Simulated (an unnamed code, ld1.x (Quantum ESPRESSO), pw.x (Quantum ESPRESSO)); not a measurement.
# Ru: does the TM potential hold in the solid?

ld1.x (Quantum ESPRESSO) 7.5 input, shortened:

```
&input
   title='Ru', zed=44., rel=1, dft='PBE', iswitch=3,
   config='[Kr] 4d7 5s0 5p0'
 /
 &inputp
   pseudotype=2, tm=.true., lloc=1,
   nlcc=.true., rcore=1.15
 /
3
5S  1  0   0.00   0.00  2.40  2.40  0.0
4D  3  2   7.00   0.00  1.85  1.85  0.0
5P  2  1   0.00   0.00  3.60  3.60  0.0
 &test
   configts(1)='4d7 5s0 5p0'
 /
```

Atomic tests: cutoffs needed: 50 Ry and 55 Ry (the cutoffs (Ry, on a coarse ladder) from which the occupation-weighted sum of valence levels, in a spherical-Bessel basis at the reference potential, stays within 10 and 1 mRy of its value at 400 Ry); ghost test: no extra level below or beside the all-electron valence levels (s, d, p, f tested) (spherical-Bessel basis up to 400 Ry, 20 bohr box); configuration tests: 2 of 7 tests not solved or not reliable.

Crystal test: fcc Ru in pw.x 7.5, no spin, 15³ k-points, Fermi–Dirac smearing 0.01 Ry, cutoffs 70/280 Ry. The reference is all-electron LAPW (unnamed code) with the same functional, mesh and smearing; V0 and B0 come from Birch–Murnaghan fits to the pressures at five volumes. Errors are pseudo minus all-electron; Δ is the rms difference of the E(V) curves that follow from these fits, minima aligned, over ±6 % about the mean V0. Mesh and smearing are coarse, so the numbers serve the comparison and aren't converged zero-temperature values; the lattice is a test structure that the element need not adopt.

```csv
V (Å³/atom),P all-electron (GPa),P pseudo (GPa)
13.123,18.67,62.27
13.469,9.10,48.19
13.814,0.83,35.96
14.159,-6.32,25.33
14.505,-12.49,16.10
```

All-electron: a0 = 3.812 Å (V0 = 13.85 Å³/atom), B0 = 303.1 GPa.

Pseudopotential: mean pressure error (GPa): +35.61. The pressure does not cross zero within the volumes sampled, so no fit is given. The largest radius (3.60 bohr) exceeds half the bond length (2.54 bohr), so the spheres overlap, which is one possible source of error among others. This is a poor potential for the solid. Atomic configuration tests: 2 of 7 tests not solved or not reliable. The logarithmic derivative shows an extra or strongly shifted pseudo pole above the reference energy (s near 1.12 Ry).

At the middle volume, how do free energy and pressure move when the wave cutoff is lowered (ecutrho kept at four times it)?

| cutoff (Ry) | shift of F (meV/atom) | shift of P (GPa) |
| --- | --- | --- |
| 32 | +3212.9 | -156.14 |
| 42 | +376.6 | -30.24 |
| 56 | +4.2 | -0.43 |

The run at the middle volume (120 k-points, 8 iterations) took about 9.4 s on one core of a shared host (AMD EPYC 9R14, 96 threads, 370 GiB, load 66).
